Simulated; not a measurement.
# MgZn2O3: balancing the decomposition

Computed with DFT PBE, scalar-relativistic, plane waves, PAW. Settings: cutoff 420 eV, Γ-centred meshes spaced at most about 0.3 Å⁻¹ (2π included), Gaussian smearing. No spin polarisation.

The zero of energy is the elements' standard structures at the same level (O₂ as a molecule); no fitted shifts are applied.

All energies are static (0 K, no zero-point motion).

A trial structure of MgZn2O3 (reached from: Mg and Zn ordered on zinc blende sites; relaxed: space group P3m1 (No. 156), a = 3.268 Å, c = 7.966 Å) has a formation energy of -1.813 eV/atom. At its composition the lowest mixture among the elements and 18 reference phases computed alike (known compounds that weren't computed, and may change it: Mg21Zn25, Mg4Zn7) consists of these:

```
       phase             source  ΔE_f (eV/atom)
 MgO (Fm-3m)  Materials Project          -2.685
ZnO (P6_3mc)                COD          -1.424
```

Task: Write the balanced decomposition and find its energy per atom, per formula unit and per mole of formula units.

Result: Balancing Mg, Zn and O gives MgZn2O3 → MgO + 2 ZnO. The left side holds 6 atoms, and the products take 2/6 (MgO) and 4/6 (ZnO) of them. The mixture therefore lies at 2/6 × (-2.685) + 4/6 × (-1.424) = -1.844 eV/atom. The reaction energy is -1.844 − (-1.813) = -0.031 eV/atom. Times 6 atoms that is -0.186 eV per MgZn2O3, and times 96.485 it is -18 kJ per mole of MgZn2O3. Decomposition is downhill, so the trial structure is unstable against this mixture.
